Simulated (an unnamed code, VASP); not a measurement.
# Two plane-wave programs on PtSe2

```xyz
3
Lattice="3.7060 0.0000 0.0000 -1.8530 3.2095 0.0000 0.0000 0.0000 32.0000" Properties=species:S:1:pos:R:3 pbc="T T T"
Pt    0.0000    0.0000   16.0000
Se    0.0000    2.1397   17.3825
Se    1.8530    1.0698   14.6175
```

Alike in both runs: task single point; functional PBE; dispersion D3(BJ); k mesh 9 × 9 × 1; occupations gaussian, width 0.02 eV; no spin polarisation.

|  | VASP | unnamed code |
| --- | --- | --- |
| version | VASP 6.6.1 | unnamed code |
| potentials or method | VASP PAW PBE potentials, release 64 (Pt, Se) | scalar-relativistic, plane waves, PAW |
| plane-wave cutoff (eV) | 520 | 420 |
| valence electrons in the cell | 22 | 50 |

|  | VASP | unnamed code | unnamed code less VASP |
| --- | --- | --- | --- |
| gap on the k mesh at the Fermi level (eV) | 1.22 | 1.23 | +0.011 |
| least direct gap on the mesh (eV) | 1.42 | 1.43 | +0.009 |
| rms of the force components (eV/Å) | 0.302 | 0.300 | -0.0016 |

Atom by atom the forces differ by 0.002 eV/Å (rms over components). With one functional, cell and mesh, what is left measures potentials, basis and numerics. The two sets of potentials don't hold the same shells in valence.

Caveats: spin-orbit coupling is left out, which moves the levels of the heavy elements. Expect the measured gap to be larger: semilocal functionals such as PBE lack the derivative discontinuity.

How long it took:

- unnamed code: 8.4 s of wall time on 1 thread of an Arm Neoverse V1, started by `dft run input.yaml --threads 1 --pin off --max-ram 3072MiB --backend cpu --events-out ev --progress --plain --runs-dir out`.

Each run was timed once on a host shared with other jobs, which can slow it. A run may also have computed things that aren't shown. The unnamed code was a development build. These times show the scale of the cost.
